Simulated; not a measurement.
Start of a relaxation of ZnCd5Te6:

```
Zn Cd Te
1.0
     4.32003    0.00000    0.00000
    -2.16002    3.74126    0.00000
     0.00000    0.00000   21.16374
Zn Cd Te
1 5 6
Cartesian
  0.0000 2.4942 7.0546
  0.0000 0.0000 0.0000
  0.0000 2.4942 17.6365
  2.1600 1.2471 14.1092
  0.0000 0.0000 10.5819
  2.1600 1.2471 3.5273
  0.0000 2.4942 20.2819
  2.1600 1.2471 16.7546
  0.0000 0.0000 13.2273
  0.0000 2.4942 9.7000
  2.1600 1.2471 6.1728
  0.0000 0.0000 2.6455
```

Theory: DFT PBE, scalar-relativistic, plane waves, PAW. Cutoff 420 eV, Gaussian smearing, Γ-centred meshes. Cell and atoms relax first on a coarse mesh and then on a converged one. In between, the cell is made exact in the group found at 0.06 Å. The steps can't lower the symmetry of their start. No spin polarisation.

A guess keeps its type if space group and coordination stay and the shape of the cell changes little (axis ratios within about 15 %, angles within 6°); the volume may change.

Question: Does this structure survive the relaxation?

Answer: It keeps its type. The symmetry stays P3m1 (No. 156). The volume per atom grows by 23.1 %, from 28.5 to 35.1 Å³. The shortest distance goes from 2.65 Å (Cd–Te and Zn–Te) to 2.68 Å (Zn–Te). The ratio c/a of the conventional cell changes by a factor of 1.00. Counting neighbours within 15 % of an atom's shortest distance, the start has Cd 4, Te 4, Zn 4 and the end Cd 4, Te 4, Zn 4.

Energies over the elements count from the elements' standard structures at the same level, with no fitted energy shifts.

Question: At what energy does it end?

Answer: −0.455 eV/atom. Whether it is stable depends on the other phases of the system, which aren't compared here.

The last run used a 12×12×2 mesh (in the run's order of axes) for its 12-atom cell and Gaussian smearing of 0.02 eV. These runs have no spin–orbit coupling, which can matter for Te. The reference form of Te is held partly by dispersion forces, which this level lacks. Symmetry constrained the relaxation, so the result can be a saddle point.

Wall-clock times with 12 atoms in the input, where recorded: PBE single point, 13 s; PBE cell relaxation (2 runs), 1.7 to 7.4 min each. They ran on one thread of Intel Xeon 6975P-C (Granite Rapids). Launch command: `dft run input.yaml --threads 1 --pin off --max-ram 2560MiB --backend cpu --events-out ev --progress --plain --runs-dir out`. This isn't a like-for-like benchmark. The hosts were shared, and the program was a development build.
